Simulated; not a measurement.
Na2S built on the antifluorite prototype, relaxed with r2SCAN, was run under altered settings. All numbers are computed, without spin polarisation but where a row says otherwise.

```xyz
3
Lattice="0.0000 3.2554 3.2554 3.2554 0.0000 3.2554 3.2554 3.2554 0.0000" Properties=species:S:1:pos:R:3 pbc="T T T"
S     0.0000    0.0000    0.0000
Na    1.6277    1.6277    1.6277
Na    4.8831    4.8831    4.8831
```

The base run's other keys:
```yaml
kpoints:
  mp_grid: { grid: [6, 6, 6] }
hamiltonian:
  xc: pbesol
scf:
  occupations: { method: fixed }
  n_extra_bands: 4
```

It takes 6 iterations with 1363 plane waves at 420 eV and 16 k points, and leaves a mean stress of -0.12 GPa. The gap over this mesh is 2.414 eV.

Outcomes, with energy and stress as changes against the base:
```
                                 setting            outcome  ΔF (meV/atom)  Δ mean stress (GPa)  gap on the mesh (eV)  iterations
          scf.occupations: gaussian 0.05          converged            0.0                 0.00                 2.414           6
                  scf.mixing.beta: 0.005          converged            0.0                 0.00                 2.414          12
                 scf.n_extra_bands: 5000            refused              –                    –                     –           –
scf.occupations: methfessel_paxton 0.001          converged            0.0                 0.00                 2.414           5
                         scf.max_iter: 2      not converged              –                    –                     –           2
         scf.occupations: gaussian 0.001          converged            0.0                 0.00                 2.414           6
                      basis.ecutwfc: 300  converged, warned            +34                -0.03                 2.415           7
magnetization.initial_magnetization: 6.0            refused              –                    –                     –           –
         kpoints.mp_grid.grid: [4, 4, 4]          converged           +1.3                +0.01                 2.411           6
                         scf.max_iter: 1      not converged              –                    –                     –           1
                      basis.ecutwfc: 600          converged           -0.3                 0.00                 2.414           6
      scf.occupations: fermi_dirac 0.001          converged            0.0                 0.00                 2.414           6
                     hamiltonian.xc: lda          converged              –                -1.62                 2.289           6
                    hamiltonian.xc: pw91            refused              –                    –                     –           –
```
A dash marks a value that wasn't obtained or can't be compared. Stress is positive in compression.

- scf.n_extra_bands: 5000. The program doesn't start. Error: inconsistent input (scf.n_extra_bands, basis.ecutwfc, kpoints): n_bands = 5012 exceeds the smallest per-k basis n_pw = 1335 (k-point 4, counted from 0 among those solved) — raise basis.ecutwfc or lower scf.n_extra_bands
- scf.max_iter: 2. The run did not converge. It stopped after 2 iterations; the base needs 6. Nothing that it printed is a property of the solid. Error: did not converge after 2 iterations: dr2 = 9.92e-4 (threshold 1.00e-7), under the density mixer `msr1`, which `scf.mixing.algorithm: auto` chose by the deck's other keys (type `scf.mixing.algorithm: msr1` to keep it) […]
- basis.ecutwfc: 300. 869 plane waves in place of 1363. The free energy moves by +34 meV an atom, the mean stress by -0.03 GPa and the gap on the mesh by +0.001 eV (to 2.415). The basis is too small: these are errors of the cutoff. Warned: cutoff below recommended.
- magnetization.initial_magnetization: 6.0. It is rejected at once. Error: inconsistent input (scf.occupations.method, magnetization): a σ = 0 step fill (method: fixed, or a smearing width below the step floor) with no hard lock on the total moment puts the same N_el/2 bands in each spin channel, which gives a total moment of zero, but the starting moments sum to +6.0000 μB […]
- kpoints.mp_grid.grid: [4, 4, 4]. The free energy moves by +1.3 meV an atom, the mean stress by +0.01 GPa and the gap on the mesh by -0.003 eV (to 2.411). The mesh is too coarse.
- scf.max_iter: 1. The calculation stopped without meeting its thresholds. It stopped after 1 iteration; the base needs 6. Nothing that it printed is a property of the solid. Error: did not converge after 1 iteration: dr2 = 1.89e-2 (threshold 1.00e-7), under the density mixer `msr1`, which `scf.mixing.algorithm: auto` chose by the deck's other keys (type `scf.mixing.algorithm: msr1` to keep it) […]
- hamiltonian.xc: lda. The mean stress moves by -1.62 GPa and the gap on the mesh by -0.125 eV (to 2.289). It's another functional on the same cell, so totals aren't comparable.
- hamiltonian.xc: pw91. It is rejected at once. Error: YAML parse error: line 13 column 7: hamiltonian.xc: unknown variant `pw91`, expected one of […]

Within 1 meV an atom, 0.1 GPa and 0.005 eV of the base stay: scf.occupations: gaussian 0.05; scf.mixing.beta: 0.005; scf.occupations: methfessel_paxton 0.001; scf.occupations: gaussian 0.001; basis.ecutwfc: 600; scf.occupations: fermi_dirac 0.001.

Time and hardware: 12 of the runs behind this (inputs of 3 atoms; 2 unconverged or failed) lasted 0.79 to 1.8 s of wall time each (median 1.3 s), on 4 threads (processor not recorded). Among them: PBEsol single point, 1.8 s. Launch command: `dft run input.yaml --threads 4 --pin off --max-ram 3686MiB --backend cpu --events-out ev --progress --plain --runs-dir out`. The program was a development build.
